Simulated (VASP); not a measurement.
# CdTe in VASP: one cell, several levels of theory

CdTe (zincblende), strained and with displaced atoms is computed at one geometry. Runs: PBE, r2SCAN. The results are then set beside those of the unnamed code for the same cell.

The runs shown are made with VASP 6.6.1. PAW datasets, plane waves. (Simulation; spin polarisation is off.)

**1. The cell**

Space group P1 (No. 1), triclinic; conventional cell a = 4.540 Å, b = 4.561 Å, c = 4.600 Å, α = 91.8°, β = 119.0°, γ = 116.9°, 35.20 Å³ an atom. Cd has 4 Te at 2.65–2.91 Å; Te has 4 Cd at 2.65–2.91 Å.

As a file:

```xyz
2
Lattice="0.0298 3.4259 3.2526 3.2739 0.1092 3.1733 3.3322 3.4049 0.0509" Properties=species:S:1:pos:R:3 pbc="T T T"
Cd    3.2381    0.1251    3.1365
Te    1.6783    1.6615    1.6441
```

**2. PBE**

Contents of INCAR:

```
ENCUT = 520.000000
SIGMA = 0.020000
EDIFF = 1.00e-07
GGA = PE
PREC = Accurate
IBRION = -1
ISIF = 2
ISMEAR = -1
NBANDS = 16
NELM = 120
NSW = 0
LASPH = .TRUE.
LCHARG = .FALSE.
LWAVE = .FALSE.
LREAL = .FALSE.
```

Contents of KPOINTS:

```
KPOINTS created by Atomic Simulation Environment
0
Gamma
6 6 6
0 0 0
```

Contents of POSCAR:

```
Cd Te
 1.0000000000000000
     0.0298000000000000    3.4258999999999999    3.2526000000000002
     3.2738999999999998    0.1092000000000000    3.1732999999999998
     3.3321999999999998    3.4049000000000000    0.0509000000000000
 Cd  Te
   1   1
Cartesian
  3.2381217300000000  0.1250933100000000  3.1364944599999998
  1.6782697499999999  1.6615400700000000  1.6441294999999998
```

Potentials: the recommended PBE PAW datasets, 18 valence electrons in the neutral cell.

OSZICAR:

```text
N       E                     dE             d eps       ncg     rms          rms(c)
DAV:   1     0.100926356187E+03    0.10093E+03   -0.82423E+03  3608   0.969E+02
DAV:   2    -0.125773169372E+01   -0.10218E+03   -0.96985E+02  4344   0.235E+02
DAV:   3    -0.490963620605E+01   -0.36519E+01   -0.36469E+01  4416   0.461E+01
DAV:   4    -0.494426119108E+01   -0.34625E-01   -0.34623E-01  5488   0.392E+00
DAV:   5    -0.494437830343E+01   -0.11711E-03   -0.11711E-03  4672   0.195E-01    0.549E+00
DAV:   6    -0.471465725883E+01    0.22972E+00   -0.38928E-01  4312   0.736E+00    0.449E+00
DAV:   7    -0.469821238963E+01    0.16445E-01   -0.11494E-01  4360   0.219E+00    0.171E+00
DAV:   8    -0.469916856315E+01   -0.95617E-03   -0.11421E-02  4000   0.121E+00    0.482E-01
DAV:   9    -0.469950900139E+01   -0.34044E-03   -0.10874E-03  4520   0.346E-01    0.106E-01
DAV:  10    -0.469955811169E+01   -0.49110E-04   -0.12247E-04  4632   0.114E-01    0.578E-02
DAV:  11    -0.469959801544E+01   -0.39904E-04   -0.81725E-05  4208   0.598E-02    0.387E-02
DAV:  12    -0.469959704425E+01    0.97120E-06   -0.32877E-06  4424   0.150E-02    0.237E-02
DAV:  13    -0.469959677591E+01    0.26834E-06   -0.86744E-07  4624   0.452E-03    0.115E-02
DAV:  14    -0.469959690999E+01   -0.13409E-06   -0.78857E-07  4120   0.525E-03    0.568E-03
DAV:  15    -0.469959697307E+01   -0.63078E-07   -0.50765E-08  3968   0.188E-03
   1 F= -.46995970E+01 E0= -.46995970E+01  d E =-.154708E-08
```

Parts of OUTCAR:

```text
k-points           NKPTS =    112   k-points in BZ     NKDIM =    112   number of bands    NBANDS=     16

   NELECT =      18.0000    total number of electrons

   dimension x,y,z NGX =    36 NGY =   36 NGZ =   36
   dimension x,y,z NGXF=    72 NGYF=   72 NGZF=   72

  energy-cutoff  :      520.00
  volume of cell :       70.41
      direct lattice vectors                 reciprocal lattice vectors
     0.029800000  3.425900000  3.252600000    -0.153382272  0.147817751  0.153158076
     3.273900000  0.109200000  3.173300000     0.154819463 -0.153916110  0.160698389
     3.332200000  3.404900000  0.050900000     0.149362989  0.149901261 -0.159256518

 k-points in reciprocal lattice and weights: KPOINTS created by Atomic Simulation Env
   0.00000000  0.00000000  0.00000000       0.005
   0.16666667  0.00000000  0.00000000       0.009
   0.33333333  0.00000000  0.00000000       0.009
   0.50000000  0.00000000  0.00000000       0.005
  -0.00000000  0.16666667  0.00000000       0.009
   0.16666667  0.16666667  0.00000000       0.009
   0.33333333  0.16666667  0.00000000       0.009
   0.50000000  0.16666667  0.00000000       0.009
[... 104 more k-points ...]

 E-fermi :   2.4554

 k-point     1 :       0.0000    0.0000    0.0000
  band No.  band energies     occupation
      1      -8.9867      2.00000
      2      -6.2358      2.00000
      3      -6.1459      2.00000
      4      -6.1340      2.00000
      5      -5.9317      2.00000
      6      -5.9265      2.00000
      7       1.9240      2.00000
      8       2.0002      2.00000
      9       2.1523      2.00000
     10       2.7591      0.00000
     11       6.4239      0.00000
     12       6.5859      0.00000
     13       7.1155      0.00000
     14       9.4713      0.00000
     15      11.0217      0.00000
     16      11.6156      0.00000

 k-point     2 :       0.1667    0.0000    0.0000
  band No.  band energies     occupation
      1      -8.8994      2.00000
      2      -6.2187      2.00000
      3      -6.1376      2.00000
      4      -6.0601      2.00000
      5      -5.9284      2.00000
      6      -5.9234      2.00000
      7       0.3719      2.00000
      8       1.8138      2.00000
      9       1.8622      2.00000
     10       3.8227      0.00000
     11       6.6242      0.00000
     12       6.7670      0.00000
     13       7.4458      0.00000
     14      10.2816      0.00000
     15      10.5125      0.00000
     16      10.7380      0.00000

 k-point     3 :       0.3333    0.0000    0.0000
  band No.  band energies     occupation
      1      -8.7246      2.00000
      2      -6.1844      2.00000
      3      -6.1276      2.00000
      4      -5.9451      2.00000
      5      -5.9141      2.00000
      6      -5.7954      2.00000
      7      -1.3382      2.00000
      8       1.4844      2.00000
      9       1.5491      2.00000
     10       3.9119      0.00000
     11       6.8256      0.00000
     12       7.7725      0.00000
     13       8.2114      0.00000
     14      10.1616      0.00000
     15      10.8228      0.00000
     16      11.1039      0.00000

 k-point     4 :       0.5000    0.0000    0.0000
  band No.  band energies     occupation
      1      -8.6385      2.00000
      2      -6.1684      2.00000
      3      -6.1250      2.00000
      4      -5.9381      2.00000
      5      -5.9038      2.00000
      6      -5.6007      2.00000
      7      -2.0932      2.00000
      8       1.3354      2.00000
      9       1.4165      2.00000
     10       3.8038      0.00000
     11       6.7679      0.00000
     12       7.8272      0.00000
     13       9.0625      0.00000
     14      10.5532      0.00000
     15      12.0416      0.00000
     16      12.4852      0.00000

 k-point     5 :      -0.0000    0.1667    0.0000
  band No.  band energies     occupation
      1      -8.8818      2.00000
      2      -6.1514      2.00000
      3      -6.1178      2.00000
      4      -6.1071      2.00000
      5      -5.9373      2.00000
      6      -5.9333      2.00000
      7       0.2659      2.00000
      8       1.7099      2.00000
      9       1.8870      2.00000
     10       3.8510      0.00000
     11       6.8124      0.00000
     12       6.9397      0.00000
     13       7.0744      0.00000
     14      10.1087      0.00000
     15      10.4013      0.00000
     16      10.7079      0.00000

 k-point     6 :       0.1667    0.1667    0.0000
  band No.  band energies     occupation
      1      -8.8608      2.00000
      2      -6.1947      2.00000
      3      -6.1079      2.00000
      4      -6.0700      2.00000
      5      -5.9263      2.00000
      6      -5.9208      2.00000
      7       0.3895      2.00000
      8       1.3914      2.00000
      9       1.4493      2.00000
     10       4.4344      0.00000
     11       5.7639      0.00000
     12       7.4342      0.00000
     13       7.7652      0.00000
     14       9.4798      0.00000
     15      11.2450      0.00000
     16      11.3818      0.00000

 k-point     7 :       0.3333    0.1667    0.0000
  band No.  band energies     occupation
      1      -8.7209      2.00000
      2      -6.1848      2.00000
      3      -6.0936      2.00000
      4      -5.9928      2.00000
      5      -5.9094      2.00000
      6      -5.8022      2.00000
      7      -0.7985      2.00000
      8       0.8364      2.00000
      9       1.0671      2.00000
     10       4.8368      0.00000
     11       6.2446      0.00000
     12       7.7996      0.00000
     13       7.9411      0.00000
     14       9.9980      0.00000
     15      11.7496      0.00000
     16      12.1395      0.00000

 k-point     8 :       0.5000    0.1667    0.0000
  band No.  band energies     occupation
      1      -8.6046      2.00000
      2      -6.1537      2.00000
      3      -6.0904      2.00000
      4      -5.9641      2.00000
      5      -5.9047      2.00000
      6      -5.5659      2.00000
      7      -1.8514      2.00000
      8       0.4274      2.00000
      9       1.0186      2.00000
     10       4.7208      0.00000
     11       7.1249      0.00000
     12       7.6040      0.00000
     13       8.4534      0.00000
     14      11.0022      0.00000
     15      12.0912      0.00000
     16      12.3270      0.00000

 k-point     9 :      -0.3333    0.1667    0.0000
  band No.  band energies     occupation
      1      -8.6251      2.00000
      2      -6.1317      2.00000
      3      -6.0954      2.00000
      4      -5.9455      2.00000
      5      -5.9223      2.00000
      6      -5.6458      2.00000
      7      -1.7319      2.00000
      8       0.4050      2.00000
      9       1.2921      2.00000
     10       4.7412      0.00000
     11       7.2332      0.00000
     12       7.3487      0.00000
     13       8.2639      0.00000
     14      10.3920      0.00000
     15      11.4400      0.00000
     16      12.5400      0.00000

 k-point    10 :      -0.1667    0.1667   -0.0000
  band No.  band energies     occupation
      1      -8.7629      2.00000
      2      -6.1284      2.00000
      3      -6.1079      2.00000
      4      -5.9627      2.00000
      5      -5.9387      2.00000
      6      -5.9230      2.00000
      7      -0.6909      2.00000
      8       0.9599      2.00000
      9       1.6696      2.00000
     10       4.5538      0.00000
     11       6.8682      0.00000
     12       7.0439      0.00000
     13       7.6345      0.00000
     14       9.5678      0.00000
     15      10.8505      0.00000
     16      11.9915      0.00000

 k-point    11 :      -0.0000    0.3333    0.0000
  band No.  band energies     occupation
      1      -8.6748      2.00000
      2      -6.0667      2.00000
      3      -6.0567      2.00000
      4      -5.9478      2.00000
      5      -5.9421      2.00000
      6      -5.8506      2.00000
      7      -1.5676      2.00000
      8       1.2392      2.00000
      9       1.4783      2.00000
     10       3.9547      0.00000
     11       7.1759      0.00000
     12       7.3678      0.00000
     13       8.4240      0.00000
     14      10.0253      0.00000
     15      10.6772      0.00000
     16      10.8765      0.00000

 k-point    12 :       0.1667    0.3333    0.0000
  band No.  band energies     occupation
      1      -8.6877      2.00000
      2      -6.0981      2.00000
      3      -6.0509      2.00000
      4      -5.9973      2.00000
      5      -5.9289      2.00000
      6      -5.8382      2.00000
      7      -1.1014      2.00000
      8       0.8949      2.00000
      9       1.1093      2.00000
     10       4.7485      0.00000
     11       5.9763      0.00000
     12       7.9084      0.00000
     13       8.0891      0.00000
     14       9.9574      0.00000
     15      11.4984      0.00000
     16      11.7781      0.00000

[... the tables of k-points 13 to 112 left out ...]

  Total        0.8676877      0.6757163      1.0217385     -0.9977763     -1.1384226      0.8941608
  in kB       19.7450005     15.3765225     23.2505633    -22.7052816    -25.9058128     20.3474203
  external PRESSURE =      19.4573621 kB  Pullay stress =       0.0000000 kB

 POSITION                                       TOTAL-FORCE (eV/Angst)
 -----------------------------------------------------------------------------------
      3.23812      0.12509      3.13649         0.637755     -0.629422      0.588280
      1.67827      1.66154      1.64413        -0.637755      0.629422     -0.588280
 -----------------------------------------------------------------------------------
    total drift:                               -0.000139     -0.000114     -0.000345

  FREE ENERGIE OF THE ION-ELECTRON SYSTEM (eV)
  ---------------------------------------------------
  free  energy   TOTEN  =        -4.6995969731 eV

  energy  without entropy=       -4.6995969715  energy(sigma->0) =       -4.69959697
```

PBE gives a direct gap of 0.61 eV at Γ among the points of the k mesh. The pressure is 1.95 GPa, and the largest force is 1.072 eV/Å, on atom 1 (Cd).

(Continued in part 2 of 2.)
